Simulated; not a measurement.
input.yaml

```yaml
crystal:
  lattice:
    - [2.6064279815, 0.0, 0.0]
    - [0.0, 2.6064279815, 0.0]
    - [0.0, 0.0, 2.6064279815]
  atoms:
    - { symbol: Ir, position: [0.0, 0.0, 0.0] }
hamiltonian:
  xc: pbe
  pseudopotentials:
    kind: paw
    paw:
      Ir: "pseudopotentials/Ir.paw"
basis:
  ecutwfc: 420
  fft_grid_basis: typed
kpoints:
  mp_grid: { grid: [20, 20, 20], shift: [0, 0, 0] }
magnetization:
  spin_polarized: false
scf:
  occupations: { method: fermi_dirac, width: 0.1 }
output:
  stress: true
```

Output

```
Engine: dft, x86_64-unknown-linux-gnu
Pseudopotentials: kind: paw
Pseudopotential: Ir, paw, valence charge 17, recommended cutoff 420 eV (normal) 
Functional definition: PBE
  parameter kappa = 0.804
  parameter beta = 0.06672455060314922
  exchange = pbe_x(kappa = kappa, mu = beta*pi^2/3)
  correlation = pbe_c(beta = beta)
Crystal: 1 atoms, lattice volume = 17.707 Å³
Basis set: ecut = 420 eV, 341 PW (Γ)
Bands: 13, of which v1, the nominal top of the filled ones, is band 9 counted from 1 (8 counted from 0)
Symmetry: 48 space group operations
Space group: Pm-3m (ITA 221), of the structure as read, at distance tolerance 2.6e-5 Å
k-points: 286 of 8000
Non-local potential: Ir, projectors of the file, l = 0: 3, l = 1: 2, l = 2: 2, l = 3: 1
PAW form: soft (Blöchl's): semilocal exchange-correlation on the pseudo side does not see the compensation charge
PAW one-centre angular grid: Ir, 590 points (default); XC on 64 Gauss nodes
Initial density: superposition of atomic densities (neutral atoms: chi_scale 0, normalization atom), corrected by the library's trained network
Initial wavefunctions: pseudopotential atomic-orbital guess
Functional: x = pbe(κ = 0.804, μ = 0.2195149727645171), c = pbe(β = 0.06672455060314922)
SCF iter   1: F=—  HF=-11934.312208 eV  |F-HF|=—  |Δ(HF+E_count)|=         —  Δρ=2.19e-3  dr2=4.92e-4  ethr=1.77e-3  ⟨swp⟩=4.9  Hψ=19957  notcnv=0
SCF iter   2: F=—  HF=-11934.312878 eV  |F-HF|=—  |Δ(HF+E_count)|=   6.71e-4  Δρ=1.20e-3  dr2=1.43e-4  ethr=2.89e-6  ⟨swp⟩=2.3  Hψ=7529  notcnv=0
SCF iter   3: F=—  HF=-11934.313213 eV  |F-HF|=—  |Δ(HF+E_count)|=   3.35e-4  Δρ=2.13e-4  dr2=6.58e-6  ethr=8.43e-7  ⟨swp⟩=2.0  Hψ=4832  notcnv=0
SCF iter   4: F=—  HF=-11934.313215 eV  |F-HF|=—  |Δ(HF+E_count)|=   1.72e-6  Δρ=3.11e-5  dr2=5.25e-8  ethr=3.87e-8  ⟨swp⟩=2.0  Hψ=4916  notcnv=0
iter 5 did not close the SCF: its close was put off for the readings that it lacked (scf_convergence_deferred on its scf_iter line)
SCF iter   5: F=-11934.313215 eV  HF=-11934.313215 eV  |F-HF|=3.77e-10  |Δ(HF+E_count)|=   9.75e-8  Δρ=3.41e-6  dr2=1.00e-9  ethr=3.09e-10  ⟨swp⟩=2.2  Hψ=6083  notcnv=0
SCF iter   6: F=-11934.313215 eV  HF=-11934.313215 eV  |F-HF|=5.46e-12  |Δ(HF+E_count)|=  9.46e-11  Δρ=1.12e-6  dr2=6.63e-11  ethr=5.88e-12  ⟨swp⟩=1.1  Hψ=9938  notcnv=0
SCF 1 converged in 6 iterations: F = -11934.313215 eV  dr2 = 6.63e-11
SCF converged after 6 iterations
Free energy (F): -11934.313215 eV
Harris-Foulkes:  -11934.313215 eV  (|F-HF|=5.46e-12)
Internal energy: -11934.260725 eV  (E = F + TS)
E sigma→0 (E₀):  -11934.286970 eV
Entropy (-TS):   -0.052490 eV (-52.490 meV/atom)
Fermi energy:    19.189880 eV
--- Per-component energies (eV) ---
  E_band       = -178.824001
  E_kinetic    = 620.163979
  E_local      = -1404.406883  (includes V_loc(G=0)·N_el)
  E_nonlocal   = 74.300987
  E_hartree    = 530.506740
  E_xc         = -266.056343
  E_vxc        = -297.490841  (∫ρ·V_xc dr)
  E_paw        = -9223.714075  (= ΣΔE_a)
  E_vpaw       = -232.404943  (= ΣTr[D̂ρ^β])
  E_aug_tail   = 0.000069  (compensation charges beyond the density's cutoff)
  E_ewald      = -2265.055197
  E_smearing   = -0.052490  (= −TS)
  E_closure    = 0.000000  (closes the sum)
  Σ components = -11934.313215   (vs F -11934.313215, Δ=0.00e0)
--- Stress (GPa, compression-positive) ---
       -8.963961       0.000000       0.000000
        0.000000      -8.963961      -0.000000
        0.000000      -0.000000      -8.963961
  P = ⅓ Tr σ = -8.9640 GPa (-89.640 kbar)
```

Time and hardware: the PBE equation of state behind this took 9.3 s on one thread (processor not recorded). The program was a development build.
